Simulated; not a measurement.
Theory: DFT PBE, scalar-relativistic, plane waves, PAW. All cells share a 420 eV cutoff and Γ-centred k meshes spaced at most about 0.3 Å⁻¹ (2π included). No spin polarisation.

These are static total energies at zero pressure.

Two relaxed structures of Be3Te2S:

A. Space group Cmc2_1 (No. 36), orthorhombic, a = 11.436 Å, b = 6.580 Å, c = 6.269 Å. Around Be on a site of symmetry m lie 2 S at 2.14–2.18 Å and 2 Te at 2.46 Å; Be on a site of symmetry 1 is surrounded by 1 S at 2.12 Å and 3 Te at 2.44–2.45 Å; Te is surrounded by 4 Be at 2.44–2.46 Å; around S lie 4 Be at 2.12–2.18 Å.

B. Space group I-4m2 (No. 119), tetragonal, a = 3.833 Å, c = 16.154 Å. Around Be on a site of symmetry 2mm lie 2 S at 2.21 Å and 2 Te at 2.42 Å; around Be on a site of symmetry -4m2 lie 4 Te at 2.41 Å; around Te lie 4 Be at 2.41–2.42 Å; S has 4 Be at 2.21 Å.

**Question.** Which form is favoured at zero pressure, and by what margin per atom?

**Answer.** A is lower, by 32 meV/atom. A has Te and S ordered on wurtzite sites, space group Cmc2_1 (No. 36), 19.7 Å³/atom and a gap of 2.56 eV on its mesh; B has Te and S ordered on zinc blende sites, space group I-4m2 (No. 119), 19.8 Å³/atom and a gap of 1.90 eV. Both come from invented guesses.

Spin–orbit coupling, which can matter for Te, is left out. Kohn–Sham gaps at this level usually fall short of measured ones. The missing spin–orbit coupling can work the other way here. Cells relaxed within their symmetry can be saddle points.
